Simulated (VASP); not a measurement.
Set up this calculation in VASP 6.6.1, as the native input.

- Task: relaxation of the atoms
- Functional: PBE
- Dispersion: D3(BJ)
- Potentials or basis: VASP PAW PBE potentials, release 64 (H)
- Cutoff: 450 eV
- k mesh: 1 × 1 × 1
- Occupations: gaussian, width 0.005 eV
- Spin: no spin polarisation
- Further INCAR settings: ALGO = Normal; EDIFF = 1e-06; ISYM = 0; IBRION = 2; EDIFFG = -0.01; NSW = 80

The structure of H2 lies in POSCAR:

```
H
1.0
   14.0000000000      0.0000000000      0.0000000000
    0.0000000000     14.5000000000      0.0000000000
    0.0000000000      0.0000000000     15.0000000000
H
2
Direct
    0.4751409400      0.4989812700      0.5011822400
    0.5248590600      0.5010187300      0.4988177600
```

The input as run:

INCAR

```
SYSTEM = H
  PREC = Accurate
  ENCUT = 450
  EDIFF = 1E-6
  ISMEAR = 0
  SIGMA = 0.005
  LREAL = .FALSE.
  LASPH = .TRUE.
  NELM = 200
  ALGO = Normal
  ISIF = 2
  LWAVE = .FALSE.
  LCHARG = .FALSE.
  GGA = PE
  IVDW = 12
  IBRION = 2
  NSW = 80
  EDIFFG = -0.01
  ISYM = 0
```

KPOINTS

```
Automatic mesh
0
G
  1 1 1
  0 0 0
```

Potentials or basis: VASP PAW PBE potentials, release 64 (H).

Run with:

```console
$ cat potpaw_PBE.64/H/POTCAR > POTCAR
$ mpirun -np 2 vasp_gam > vasp.out
```

Results of the run:

| Property | Result |
| --- | --- |
| Energy gained by relaxing | 26.8 meV/atom |
| Ionic steps | 16 |
| Largest force after relaxing | 0.008 eV/Å |
| Gap between the frontier levels | 10.25 eV |
| Dispersion energy per atom | -0.001 eV |

Run time: 2.4 min on 2 MPI ranks on AMD EPYC 9R45 96-Core Processor (Zen 5), on a shared host, peak memory 1 GiB a rank.
